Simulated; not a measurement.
The calculation used an electronic-structure code, DFT PBE, scalar-relativistic, plane waves, PAW. Settings: cutoff 420 eV, Γ-centred meshes spaced at most about 0.3 Å⁻¹, and about 0.25 Å⁻¹ or finer for metals (2π included), Gaussian smearing. No spin polarisation.

Each guess is relaxed in cell and atoms at zero pressure, on a coarse mesh first where it starts far from rest and then on a converged one. The steps can't lower the symmetry of the start, but it can rise. Energies are static (0 K, no zero-point motion).

Two unrelaxed guesses for SnBiCl3:

A.

```xyz
5
Lattice="4.8998 0.0000 0.0000 0.0000 4.8998 0.0000 0.0000 0.0000 4.8998" Properties=species:S:1:pos:R:3 pbc="T T T"
Sn    0.0000    0.0000    0.0000
Bi    2.4499    2.4499    2.4499
Cl    2.4499    0.0000    0.0000
Cl    0.0000    2.4499    0.0000
Cl    0.0000    0.0000    2.4499
```

B.

```xyz
5
Lattice="5.1736 0.0000 0.0000 0.0000 5.1736 0.0000 0.0000 0.0000 5.1736" Properties=species:S:1:pos:R:3 pbc="T T T"
Sn    0.0000    0.0000    0.0000
Bi    2.5868    2.5868    2.5868
Cl    0.0000    2.5868    2.5868
Cl    2.5868    2.5868    0.0000
Cl    2.5868    0.0000    2.5868
```

Question: Which guess leads to the lower structure, and by how much?

Answer: A ends lower, by 53 meV/atom. A: Pm-3m at 23.5 Å³/atom → Pm-3m (cubic perovskite type) at 32.6 Å³/atom; B: Pm-3m at 27.7 Å³/atom → Pm-3m (cubic perovskite type) at 34.3 Å³/atom. Counting Cl atoms around Bi and Sn (those within 1.25 times the shortest such distance or 1.15 times the sum of covalent radii; the shortest distance is added where it is long for a bond), the end of A has Sn 6, Bi 12 from 3.9 Å and the end of B has Sn 12 from 3.9 Å, Bi 6. End of A. Conventional cell: a = 5.464 Å. Around Sn lie 6 Cl at 2.73 Å; around Bi lie 12 Cl at 3.86 Å (long contacts); Cl has 2 Sn at 2.73 Å, 4 Bi at 3.86 Å and 8 Cl at 3.86 Å. End of B. Conventional cell: a = 5.555 Å. Sn is surrounded by 12 Cl at 3.93 Å (long contacts); Bi has 6 Cl at 2.78 Å; Cl has 2 Bi at 2.78 Å, 4 Sn at 3.93 Å and 8 Cl at 3.93 Å.

Ends held by symmetry can be saddle points. Spin–orbit coupling, which can matter for Bi, is left out.
